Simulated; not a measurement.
Free-standing sheet of LaTeI:

```
La Te I
1.0
     4.62036    0.00000    0.00000
    -2.31018    4.00135    0.00000
     0.00000    0.00000   32.00000
La Te I
1 1 1
Direct
  0.00000 0.00000 0.50448
  0.33333 0.66667 0.55404
  0.66667 0.33333 0.44148
```

The calculation used DFT PBE+D3(BJ), scalar-relativistic, plane waves, PAW. Settings: cutoff 420 eV, Γ-centred mesh 9×9×1 on the computed 3-atom cell, Gaussian smearing of 0.02 eV; no spin polarisation. The sheet is isolated along c (Coulomb cut-off).

Without a field its gap is 2.44 eV.

Q: An external electric field is applied along +c with the atoms held. How do the gap, the energy and the largest force respond?

A: 
```
field (V/Å)      gap  ΔE (meV/cell)  largest force (eV/Å)
      -0.20  2.46 eV          -27.4                 0.083
      +0.10  2.43 eV            5.3                 0.038
      +0.20  2.42 eV            4.9                 0.078
      +0.35  2.41 eV           -6.1                 0.138
```

All gaps are read on the mesh alone.

Spin-orbit coupling is left out, which matters for the bands of heavy elements. Empty f levels come out too low without a Hubbard U and can form the conduction band's edge or flat bands above it. The sheet is a generated trial structure of the 1T type, which may not exist. An odd k mesh misses the midpoints of the zone's edges, so a slab's gap and band edges read on it can be off.

The energies follow ΔE = −p·F − ½·α·F² with |p| = 0.081 e·Å and α = 0.561 e·Å²/V a cell (8.1 Å³ as a polarisability volume), for clamped atoms.

Wall times with 3 atoms in the input: PBE+D3(BJ) single point (4 runs), 23 to 25 s each; PBE+D3(BJ) cell relaxation, 27 s. They ran on 2 threads of Arm Neoverse V1. Launch command: `dft run input.yaml --threads 2 --pin off --max-ram 5632MiB --backend cpu --events-out ev --progress --plain --runs-dir out`. The times give a sense of scale, and aren't a controlled comparison. The hosts were shared, so the times are rough. The program was a development build.
